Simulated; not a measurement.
The calculation used an electronic-structure code, DFT PBE, scalar-relativistic, plane waves, PAW. Settings: cutoff 420 eV, Γ-centred meshes spaced at most about 0.3 Å⁻¹, and about 0.25 Å⁻¹ or finer for metals (2π included), Gaussian smearing. Spin is collinear.

All energies are static (0 K, no zero-point motion).

Two relaxed structures of CoAuC4N4:

1. (parallel moments up to 1.6 μB, with smaller opposite ones on Au) Space group P-43m (No. 215), cubic, a = 6.009 Å. Co is surrounded by 4 C at 1.89 Å; around C lie 1 N at 1.17 Å and 1 Co at 1.89 Å; around Au lie 4 N at 2.14 Å; around N lie 1 C at 1.17 Å and 1 Au at 2.14 Å.

2. (parallel moments up to 2.4 μB) Space group P-43m (No. 215), cubic, a = 5.943 Å. Co is surrounded by 4 N at 1.89 Å; around C lie 1 N at 1.17 Å and 1 Au at 2.08 Å; around Au lie 4 C at 2.08 Å; N has 1 C at 1.17 Å and 1 Co at 1.89 Å.

Task: Which placement of the atoms is lower in energy, and by how much?

Result: Cell 2 is lower, by 120 meV/atom. The two share one framework of sites and differ in which element sits where. Cell 1 has space group P-43m (No. 215), 21.7 Å³/atom and no gap on its mesh; cell 2 has space group P-43m (No. 215), 21.0 Å³/atom and no gap. The shortest distance is 1.17 Å (C–N) in cell 1 and 1.17 Å (C–N) in cell 2. The denser one is the lower, and pressure would at first widen the difference. Even the lower one lies +0.65 eV/atom against the reference forms of the elements (uncorrected), so neither is stable at this level. Both come from invented guesses.

These runs have no spin–orbit coupling, which can matter for Au. In such compounds of Co a zero gap at this level may well be an artefact, since no Hubbard U is applied. The magnetic state reached may not be the lowest. Cells relaxed within their symmetry can be saddle points.
